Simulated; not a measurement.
**O vacancy in LaCuSeO, calculated**

Level of theory: PBEsol, collinear spin, scalar-relativistic; plane waves to 420 eV (PAW set soft_2), k-mesh 2×2×2 shifted by half a step.

The relaxed host crystal (Kohn–Sham gap 1.41 eV):

```xyz
8
Lattice="4.0172 0.0000 0.0000 0.0000 4.0172 0.0000 0.0000 0.0000 8.6334" Properties=species:S:1:pos:R:3 pbc="T T T"
La    2.0086    0.0000    1.2323
La    0.0000    2.0086    7.4011
Cu    0.0000    0.0000    4.3167
Cu    2.0086    2.0086    4.3167
O     0.0000    0.0000    0.0000
O     2.0086    2.0086    0.0000
Se    2.0086    0.0000    5.7727
Se    0.0000    2.0086    2.8607
```

Supercell of 32 atoms, rows of the matrix [[0,2,0],[2,0,0],[0,0,-1]] times the cell vectors; O vacancy at (0.000, 0.000, 0.000) in fractions of the cell above. Atoms are relaxed at the host's cell. The cell loses 1 of its 8 O, so this is a heavily defective crystal.

Distances from the empty O site (Å), by shell of the perfect crystal:

| shell | perfect crystal | relaxed, charge 0 |
| --- | --- | --- |
| 4 La | 2.36 | 2.44 |
| 4 O | 2.84 | 2.80 |
| 4 Se | 3.50 | 3.46 |

| charge | moment of the cell (μB) | gap of the cell on the mesh (eV) | carriers |
| --- | --- | --- | --- |
| 0 | 0.00 | 0.77 | none in the bands |

On this mesh the host's own supercell has a gap of 2.39 eV.

Formation energy of the neutral defect: 6.25 eV, taking atoms from and to the elements' standard states (no corrections for gases), so it belongs to those chemical potentials alone.

Caveats: a moment set at the start was lost; semilocal functionals make gaps too small, which shifts levels too; small supercell, so energies and levels can be off by tenths of an eV; the atoms kept the symmetry of the start, so a distorted state could lie lower.

Time and hardware: 5 of the runs behind this (inputs of 8 to 32 atoms) took 2.9 to 61 s of wall time each (median 14 s), on 8 threads of Arm Neoverse V2. Of these: PBEsol single point (32 atoms), 2.9 s; PBEsol cell relaxation (2 runs, 8 atoms), 14 to 15 s each; PBEsol relaxation (31 atoms), 61 s. Launch command: `dft run input.yaml --threads 8 --pin off --max-ram 14336MiB --backend cpu --events-out ev --progress --plain --runs-dir out`. Each time covers all that its run computed. The machines were shared with other jobs. The program was a development build.
